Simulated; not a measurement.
# CsI: the band gap up the ladder of functionals

The task here is to estimate one member of a computed series from the others.

Code: an electronic-structure code. PAW datasets, plane waves. The values are computed, spin-unpolarised, and not measurements.

## The structure to begin with

The cell was relaxed beforehand with r2SCAN.

It is cubic, Pm-3m (No. 221); a = 4.608 Å in the conventional setting, 48.93 Å³ an atom. Around Cs lie 8 I at 3.99 Å; around I lie 8 Cs at 3.99 Å.

Coordinates:

```cif
data_structure
_symmetry_space_group_name_H-M 'P 1'
_symmetry_Int_Tables_number 1
_cell_length_a 4.6081
_cell_length_b 4.6081
_cell_length_c 4.6081
_cell_angle_alpha 90.000
_cell_angle_beta 90.000
_cell_angle_gamma 90.000
_cell_volume 97.85
loop_
_atom_site_label
_atom_site_type_symbol
_atom_site_fract_x
_atom_site_fract_y
_atom_site_fract_z
_atom_site_occupancy
Cs1 Cs 0.00000 0.00000 0.00000 1
I1 I 0.50000 0.50000 0.50000 1
```

Set-up of the first run:

File input.yaml:

```yaml
crystal:
  lattice:
    - [4.6081396334, 0.0, 0.0]
    - [0.0, 4.6081396334, 0.0]
    - [0.0, 0.0, 4.6081396334]
  atoms:
    - { symbol: Cs, position: [0.0, 0.0, 0.0] }
    - { symbol: I, position: [0.5, 0.5, 0.5] }
kpoints:
  mp_grid: { grid: [6, 6, 6] }
  band_path:
    path:
      - [[0.0, 0.0, 0.0], [0.0, 0.5, 0.0], [0.5, 0.5, 0.0], [0.0, 0.0, 0.0], [0.5, 0.5, 0.5], [0.0, 0.5, 0.0]]
      - [[0.5, 0.5, 0.5], [0.5, 0.5, 0.0]]
    npoints: 10
hamiltonian:
  xc: pbe
scf:
  occupations: { method: fermi_dirac, width: 0.02 }
  n_extra_bands: 4
output:
  forces: true
  stress: true
  eigenvalues: true
```

Among the steps run: PBE band path; r2SCAN; HSE06; PBE+SOC at the same geometry; One-shot GW from PBE; Single point with PBE0.

One table of the session follows, with a row left open; its other results are not shown here.

| level | gap (eV) |
| --- | --- |
| PBE | 3.80 |
| r2SCAN | 4.52 |
| HSE06 | ? |
| PBE+SOC | 3.56 |
| G0W0@PBE (292 empty bands) | 5.72 |
| PBE0 | 5.48 |

Estimate the missing values for HSE06.

**Answer.** gap (eV): 4.79. In the column «gap (eV)» it lies between r2SCAN (4.52) and PBE0 (5.48).

Meshes: PBE 6×6×6, r2SCAN 6×6×6, HSE06 4×4×4, PBE+SOC 6×6×6, PBE0 4×4×4

What this shows: The gap runs from 3.56 eV (PBE+SOC) to 5.72 eV (G0W0@PBE (292 empty bands)). Against G0W0@PBE, PBE is short by 1.92 eV, at 67 % of it, and r2SCAN 79 %. PBE0 lies 0.68 eV above HSE06, which differs from it by screening the long-range exchange. The levels disagree on whether the gap is direct. G0W0 here is at a finite number of bands, screening cutoff and k mesh, not at the basis limit.

Caveats from the session: Warnings in the runs' records: stress scf threshold loose, stress exchange threshold loose.

Cost: 6 timed runs behind this (inputs of 2 atoms) took 2 to 71 s of wall time each (median 21 s), on 2 threads (processor not recorded). Of these: PBE band structure, 2 s; r2SCAN single point, 3.3 s; PBE0 single point, 34 s; HSE06 single point, 34 s. This isn't a like-for-like benchmark. The program was a development build.
